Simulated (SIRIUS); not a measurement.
Runs of SIRIUS 7.10.0 on Ge2Mo. It takes space group P4/mmm (No. 123, tetragonal). Conventional cell: a = 2.920 Å, b = 2.920 Å, c = 6.767 Å, α = 90.00°, β = 90.00°, γ = 90.00°. Ge (site symmetry 4mm) is surrounded by 1 Mo at 2.09 Å. Mo (site symmetry 4/mmm) has 2 Ge at 2.09 Å as nearest neighbours. The cell was built by a generator and needn't be a form met in nature.

```tsv
level	k mesh	libxc names	mesh quality	gap on the mesh (eV)	pressure (GPa)	largest force (eV/Å)
PBE	9 × 9 × 4	["XC_GGA_X_PBE", "XC_GGA_C_PBE"]	not flagged	none	25.9	7.11
KT2	5 × 5 × 2	["XC_GGA_XC_KT2"]	coarse	none	17.7	(a)
AM05	5 × 5 × 2	["XC_GGA_X_AM05", "XC_GGA_C_AM05"]	coarse	none	18.4	7.22
LDA	5 × 5 × 2	["XC_LDA_X", "XC_LDA_C_PW"]	coarse	none	(b)	6.94
HCTH407	5 × 5 × 2	["XC_GGA_XC_HCTH_407"]	coarse	none	22.8	7.04
```

Alike in all rows: task single point; potentials or basis PseudoDojo 0.4.1 PBE standard (scalar relativistic); no spin polarisation; cell as given; cutoff (eV) 1102; smearing fermi-dirac 0.05 eV.

Fill in the values left out.

(a) 7.18; (b) 16.1.

Caveats: some runs use coarse meshes; the potentials were made for another functional, which shifts forces and pressure (some runs); so large a pressure means that the cell lies far from this level's equilibrium, or that cutoff or potentials fall short (some runs); forces of over 1 eV/Å show positions far from the minimum, so gaps and moduli don't describe the material at rest (some runs).

A k mesh can miss the band edges, and the runs leave out spin-orbit coupling on Ge, Mo.

A gap of «none» marks a metal or a gap under the smearing width.

Not every run made on this cell is shown here.

Wall times with 3 atoms in the input: AM05 single point, 49 s; LDA single point, 50 s; KT2 single point, 52 s; HCTH407 single point, 53 s; PBE single point, 3.4 min. They ran on one thread of Arm Neoverse V2 or Intel Xeon Platinum 8259CL (Skylake/Cascade Lake). The times give a sense of scale, and aren't a controlled comparison. The hosts were shared, so the times are rough.
